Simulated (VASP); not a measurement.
# BN in VASP: single point with HSE06

Aim: the single point of BN with HSE06.

All numbers are computed with VASP 6.6.1; they aren't measurements. Logs are shortened: lines on timing, memory, paths and dates and some standing lists are left out, and cuts for length are marked.

## (1) The cell of the first run

The cell holds a slab with vacuum, 2 atoms: a = 2.511 Å, b = 2.511 Å, c = 23.200 Å, α = 90.00°, β = 90.00°, γ = 120.00°.

## (2) Single point, HSE06

POSCAR reads:

```
BN
1.0
    2.5113596671      0.0000000000      0.0000000000
   -1.2556798335      2.1749012698      0.0000000000
    0.0000000000      0.0000000000     23.2000000000
B N
1 1
Direct
    0.3333333333      0.6666666667      0.4999996742
    0.6666666667      0.3333333333      0.5000003258
```

INCAR.step1 reads:

```
SYSTEM = BN
ALGO = Normal
DIPOL = 0.5 0.5 0.500
EDIFF = 1E-5
ENCUT = 520
GGA = PE
IDIPOL = 3
ISIF = 2
ISMEAR = 0
LASPH = .True.
LDIPOL = .True.
LREAL = .False.
LUSENCCL = .False.
LWAVE = .True.
NBANDS = 11
NELM = 100
PREC = Accurate
SIGMA = 0.01
```

INCAR.step2 reads:

```
SYSTEM = BN
ALGO = Normal
DIPOL = 0.5 0.5 0.500
EDIFF = 1E-7
ENCUT = 520
GGA = PE
HFSCREEN = 0.2079
IDIPOL = 3
ISIF = 2
ISMEAR = 0
ISTART = 1
LASPH = .True.
LCHARG = .True.
LDIPOL = .True.
LELF = .True.
LHFCALC = .True.
LREAL = .False.
LUSENCCL = .False.
LVACPOTAV = .True.
LVHAR = .True.
LWAVE = .False.
NBANDS = 11
NELM = 100
PREC = Accurate
PRECFOCK = Normal
SIGMA = 0.01
```

KPOINTS reads:

```
k-points
0
Gamma
  12 12 1
  0 0 0
```

Potentials or basis: VASP PAW PBE potentials, release 64 (B, N).

Run with:

```sh
> cat potpaw_PBE.64/B/POTCAR potpaw_PBE.64/N/POTCAR > POTCAR
> cp INCAR.step1 INCAR
> mpirun -np 1 vasp_std > vasp.out
> cp INCAR.step2 INCAR
> mpirun -np 1 vasp_std > vasp.out
```

OUTCAR:

```text
SYSTEM = BN
   EDIFF = 1E-7
   ENCUT = 520
   GGA = PE
   HFSCREEN = 0.2079
   ISIF = 2
   ISMEAR = 0
   ISTART = 1
   LASPH = .True.
   LHFCALC = .True.
   LREAL = .False.
   NELM = 100
   PREC = Accurate
   PRECFOCK = Normal

 ion  position               nearest neighbor table
   1  0.333  0.667  0.500-   2 1.45   2 1.45   2 1.45
   2  0.667  0.333  0.500-   1 1.45   1 1.45   1 1.45

  LATTYP: Found a hexagonal cell.
 ALAT       =     2.5113596671
 C/A-ratio  =     9.2380236507

  Lattice vectors:

 A1 = (   2.5113596671,   0.0000000000,   0.0000000000)
 A2 = (  -1.2556798335,   2.1749012698,   0.0000000000)
 A3 = (   0.0000000000,   0.0000000000,  23.2000000000)

Analysis of symmetry for initial positions (statically):
=====================================================================
 Subroutine PRICEL returns:
 Original cell was already a primitive cell.

 Routine SETGRP: Setting up the symmetry group for a
 hexagonal supercell.

 Subroutine GETGRP returns: Found 12 space group operations
 (whereof 12 operations were pure point group operations)
 out of a pool of 24 trial point group operations.

The static configuration has the point symmetry D_3h.

Analysis of symmetry for dynamics (positions and initial velocities):
=====================================================================
 Subroutine PRICEL returns:
 Original cell was already a primitive cell.

 Routine SETGRP: Setting up the symmetry group for a
 hexagonal supercell.

 Subroutine GETGRP returns: Found 12 space group operations
 (whereof 12 operations were pure point group operations)
 out of a pool of 24 trial point group operations.

The dynamic configuration has the point symmetry D_3h.

 Subroutine INISYM returns: Found 12 space group operations
 (whereof 12 operations are pure point group operations),
 and found     1 'primitive' translations

----------------------------------------------------------------------------------------

                                     Primitive cell

  volume of cell :     126.7175

  direct lattice vectors                    reciprocal lattice vectors
     2.511359667  0.000000000  0.000000000     0.398190675  0.229895493 -0.000000000
    -1.255679833  2.174901270  0.000000000     0.000000000  0.459790986  0.000000000
     0.000000000  0.000000000 23.200000000     0.000000000 -0.000000000  0.043103448

  length of vectors
     2.511359667  2.511359667 23.200000000     0.459790986  0.459790986  0.043103448

  position of ions in fractional coordinates (direct lattice)
[... 94 lines left out ...]
  volume/ion in A,a.u.               =      63.36       427.57
  Fermi-wavevector in a.u.,A,eV,Ry     =   0.651868  1.231851  5.781541  0.424931
  Thomas-Fermi vector in A             =   1.721605
   LORBIT       =      0    0 simple, 1 ext, 2 COOP (PROOUT), +10 PAW based schemes
   GGA     = PE    functional components
   LHFCALC =     T    Hartree Fock is set to
   PRECFOCK=normal    Normal, Fast or Accurate (Low or Medium for compatibility)
   ENCUT4O =  -1.0   cutoff for four orbital integrals eV
   NKREDX  =     1    reduce k-point grid by
   NKREDY  =     1    reduce k-point grid by
   NKREDZ  =     1    reduce k-point grid by
   AEXX    =    0.2500 exact exchange contribution
   HFSCREEN=    0.2079 screening length (either q_TF or 0.3 A-1)
   HFSCREENC=   0.2079 screening length for correlation (either q_TF or 0.3 A-1)
   ENCUTFOCK=  -1.0 apply spherical cutoff to Coloumb kernel
   IVDW    =     0    specifies the selected vdW correction
   LEPSILON=     F    determine dielectric tensor
   LRPA    =     F    only Hartree local field effects (RPA)
 non-spin polarized calculation
 Gauss-broadening in eV      SIGMA  =   0.01
  energy-cutoff  :      520.00
  volume of cell :      126.72
 maximum number of plane-waves:      3445
 NGX is ok and might be reduce to    20
  NGX = 16; NGY = 16; NGZ =140

 number of electron       8.0000000 magnetization

 dipolmoment           0.000000      0.000000      0.000009 electrons x Angstroem

 Free energy of the ion-electron system (eV)
  ---------------------------------------------------
  ext. energy  EPLUGINS =         0.00000000
  ---------------------------------------------------
  free energy    TOTEN  =       -20.40045331 eV

  energy without entropy =      -20.40045331  energy(sigma->0) =      -20.40045331

 E-fermi :  -5.3884     XC(G=0):  -1.6540

 val. band max:       -5.4521052972   @ k =   0.3333   0.3333   0.0000
 cond. band min:       0.2013716720   @ k =   0.0000   0.0000   0.0000
 fundamental gap:      5.6534769692
 Fermi energy:        -5.3884127163

 k-point     1 :       0.0000    0.0000    0.0000
  band No.  band energies     occupation
      1     -24.8627      2.00000
      2     -11.1380      2.00000
      3      -7.0443      2.00000
      4      -7.0443      2.00000
      5       0.2014      0.00000
      6       0.9023      0.00000
      7       1.1212      0.00000
      8       1.7850      0.00000
      9       2.0592      0.00000
     10       3.3096      0.00000
     11       3.7060      0.00000
[... 239 lines left out ...]
 k-point    19 :       0.3333    0.3333    0.0000
  band No.  band energies     occupation
      1     -20.9342      2.00000
      2     -14.0588      2.00000
      3     -13.4151      2.00000
      4      -5.4521      2.00000
      5       0.6147      0.00000
      6       8.1303      0.00000
      7       9.3965      0.00000
      8      10.3601      0.00000
      9      10.7162      0.00000
     10      11.3322      0.00000
     11      11.5492      0.00000

------------------------ aborting loop because EDIFF is reached ----------------------------------------

  FORCE on cell =-STRESS in cart. coord.  units (eV):
  Direction    XX          YY          ZZ          XY          YZ          ZX
  --------------------------------------------------------------------------------------
  -------------------------------------------------------------------------------------
  Total       -0.7580731     -0.7580731     -0.0172208     -0.0000000     -0.0000000     -0.0000000
  in kB       -9.5848478     -9.5848478     -0.2177341     -0.0000000     -0.0000000     -0.0000000
  external PRESSURE =      -6.4624765 kB  Pullay stress =       0.0000000 kB

 VOLUME and BASIS-vectors are now :
 -----------------------------------------------------------------------------
  energy-cutoff  :      520.00
  volume of cell :      126.72
      direct lattice vectors                 reciprocal lattice vectors
     2.511359667  0.000000000  0.000000000     0.398190675  0.229895493 -0.000000000
    -1.255679833  2.174901270  0.000000000     0.000000000  0.459790986  0.000000000
     0.000000000  0.000000000 23.200000000     0.000000000 -0.000000000  0.043103448

 POSITION                                       TOTAL-FORCE (eV/Angst)
 -----------------------------------------------------------------------------------
     -0.00000      1.44993     11.59999         0.000000     -0.000000      0.000000
      1.25568      0.72497     11.60001        -0.000000      0.000000      0.000000
 -----------------------------------------------------------------------------------
    total drift:                                0.000000      0.000000     -0.002172

  FREE ENERGIE OF THE ION-ELECTRON SYSTEM (eV)
  ---------------------------------------------------
  free  energy   TOTEN  =       -20.4004533054 eV

  energy  without entropy=      -20.4004533054  energy(sigma->0) =      -20.40045331

 vacuum level on the upper side and lower side of the slab         1.154         1.154
```

OUTCAR.step1:

```text
SYSTEM = BN
   EDIFF = 1E-5
   ENCUT = 520
   GGA = PE
   ISIF = 2
   ISMEAR = 0
   LASPH = .True.
[... 487 lines left out ...]
     -0.00000      1.44993     11.59999        -0.000000      0.000000      0.000000
      1.25568      0.72497     11.60001         0.000000      0.000000      0.000000
 -----------------------------------------------------------------------------------
    total drift:                               -0.000000      0.000000     -0.005963

  FREE ENERGIE OF THE ION-ELECTRON SYSTEM (eV)
  ---------------------------------------------------
  free  energy   TOTEN  =       -17.6005758711 eV

  energy  without entropy=      -17.6005758711  energy(sigma->0) =      -17.60057587

 vacuum level on the upper side and lower side of the slab         1.145         1.145
```

Run time: 9 min. Hardware: 1 × NVIDIA H100 80GB with 1 thread of AMD EPYC 7R13 (Zen 3), shared host; peak memory 1.3 GiB.

Results:

- Free energy: -20.4005 eV
- Band gap on the k mesh: 5.65 eV (least direct gap 6.07 eV)

Levels at points of the mesh, in eV from the valence-band top:
| k point | band 2 | band 3 | band 4 | band 5 | band 6 | band 7 |
| --- | --- | --- | --- | --- | --- | --- |
| (0.00, 0.00, 0.00) | -5.69 | -1.59 | -1.59 | 5.65 | 6.35 | 6.57 |
| (0.50, 0.00, 0.00) | -9.77 | -4.60 | -0.97 | 6.12 | 11.19 | 13.53 |

Caveat: the PAW data sets were made with another functional, which shifts forces and pressure a little.
